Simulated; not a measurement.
Theory: DFT PBE, scalar-relativistic, plane waves, PAW. Settings: cutoff 420 eV, Γ-centred meshes spaced at most about 0.3 Å⁻¹, and about 0.25 Å⁻¹ or finer for metals (2π included), Gaussian smearing. No spin polarisation.

These are static total energies at zero pressure.

Compare these two cells of Si5Sn, each relaxed at this level.

A.

```
Si Sn
1.0
     5.38274    0.00000    0.00000
    -2.69137    4.66159    0.00000
     0.00000    0.00000    4.16440
Si Sn
5 1
Direct
  0.50000 0.50000 0.50000
  0.00000 0.50000 0.50000
  0.50000 0.00000 0.50000
  0.66667 0.33333 0.00000
  0.33333 0.66667 0.00000
  0.00000 0.00000 0.00000
```

B.

```
Si Sn
1.0
     3.56520    0.00000    0.00000
    -1.78260    3.08756    0.00000
     0.00000    0.00000   10.17680
Si Sn
5 1
Direct
  0.00000 0.00000 0.65897
  0.00000 0.00000 0.34103
  0.33333 0.66667 0.78575
  0.33333 0.66667 0.21424
  0.33333 0.66667 0.50000
  0.00000 0.00000 0.00000
```

**Question.** Which form is favoured at zero pressure, and by what margin per atom?

**Answer.** B is lower, by 143 meV/atom. A has the CaCu5 type, space group P6/mmm (No. 191), 17.4 Å³/atom and no gap on its mesh; B has space group P-6m2 (No. 187), 18.7 Å³/atom and no gap. Counting Si atoms around Sn (those within 1.25 times the shortest such distance or 1.15 times the sum of covalent radii; a plus sign parts nearer from farther groups; the shortest distance is added where it is long for a bond), A has Sn 6+12 from 3.1 Å and B has Sn 6+2 from 3.0 Å. The lower one is the more open, so pressure narrows the difference. Even the lower one lies +0.37 eV/atom against the reference forms of the elements (uncorrected), so neither is stable at this level. In A, Si on a site of symmetry mmm is surrounded by 8 Si at 2.60–2.69 Å and 4 Sn at 3.40 Å; Si on a site of symmetry -6m2 is surrounded by 6 Si at 2.60 Å, 3 Si at 3.11 Å and 3 Sn at 3.11 Å; Sn has 6 Si at 3.11 Å and 12 Si at 3.40 Å. In B, around Si on a site of symmetry 3m lie 3 Si at 2.43 Å, 3 Si at 2.62 Å, 1 Si at 3.24 Å and 1 Sn at 3.47 Å; Si on a second site of symmetry 3m has 3 Si at 2.43 Å, 1 Si at 2.91 Å and 3 Sn at 3.00 Å; Sn is surrounded by 6 Si at 3.00 Å, 2 Si at 3.47 Å and 6 Sn at 3.57 Å; 1 more site not described. Both come from invented guesses. The lowest form computed isn't among them: it has space group P-3m1 (No. 164), 18.4 Å³/atom and lies 47 meV/atom below the best shown.

Cells relaxed within their symmetry can be saddle points. Some types were kept out of the candidates beforehand, so the set may lack a known form.
